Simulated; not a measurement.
SiSnHH as a chair-type functionalised monolayer was relaxed with 5 functionals, cell and atoms free, the symmetry of the start kept (meshes: PBE 6×6×1, r2SCAN 6×6×1, PBEsol 6×6×1, LDA 6×6×1, HSE06 6×6×1). These are computed values for a spin-unpolarised cell that may be hypothetical; none is a measurement.

The HSE06 result:
```xyz
4
Lattice="4.2723 0.0000 0.0000 -2.1361 3.6999 0.0000 0.0000 0.0000 31.6059" Properties=species:S:1:pos:R:3 pbc="T T F"
Si    0.0000    2.4666   10.3721
Sn    2.1361    1.2333    9.5979
H     0.0000    2.4666   11.8646
H     2.1361    1.2333    7.8801
```
Two periodic directions, a and b.

The sheet's in-plane cell has a = 4.272 Å, b = 4.272 Å (γ = 120.0°), and its outermost atoms lie 3.98 Å apart along the normal. Si is surrounded by 1 H at 1.49 Å and 3 Sn at 2.59 Å; Sn is surrounded by 1 H at 1.72 Å and 3 Si at 2.59 Å; H is surrounded by 1 Si at 1.49 Å; H is surrounded by 1 Sn at 1.72 Å.

Q: What lattice does PBE give?

A: a = 4.309 Å; the area differs by +1.7 % from HSE06's. Around Si lie 1 H at 1.50 Å and 3 Sn at 2.61 Å; around Sn lie 1 H at 1.73 Å and 3 Si at 2.61 Å; around H lie 1 Si at 1.50 Å (further sites aren't listed).

Q: How does the cell change with r2SCAN?

A: a = 4.273 Å; the area differs by 0.0 % from HSE06's. Around Si lie 1 H at 1.49 Å and 3 Sn at 2.59 Å; around Sn lie 1 H at 1.72 Å and 3 Si at 2.59 Å; around H lie 1 Si at 1.49 Å (further sites aren't listed).

Q: Held at the r2SCAN cell, what mean stress do LDA and PBE find, and does its sign point to their own minimum?

A: Yes. LDA -0.86 N/m, and its relaxed area is -2.5 % from r2SCAN's; PBE +0.55 N/m, and its relaxed area is +1.7 % from r2SCAN's. Compression counts positive, so a positive stress asks for a larger cell.

Wall time of the runs with 4 atoms in the input: LDA single point, 7.7 s; PBE band structure, 10 s; LDA relaxation, 11 s; PBEsol relaxation, 11 s; PBE relaxation, 13 s; r2SCAN relaxation, 33 s; HSE06 relaxation, 4.2 min. They ran on 4 threads of Arm Neoverse V1. Launch command: `dft run input.yaml --threads 4 --pin off --max-ram 5529MiB --backend cpu --events-out ev --progress --plain --runs-dir out`. This isn't a like-for-like benchmark. The hosts were shared, and the program was a development build.
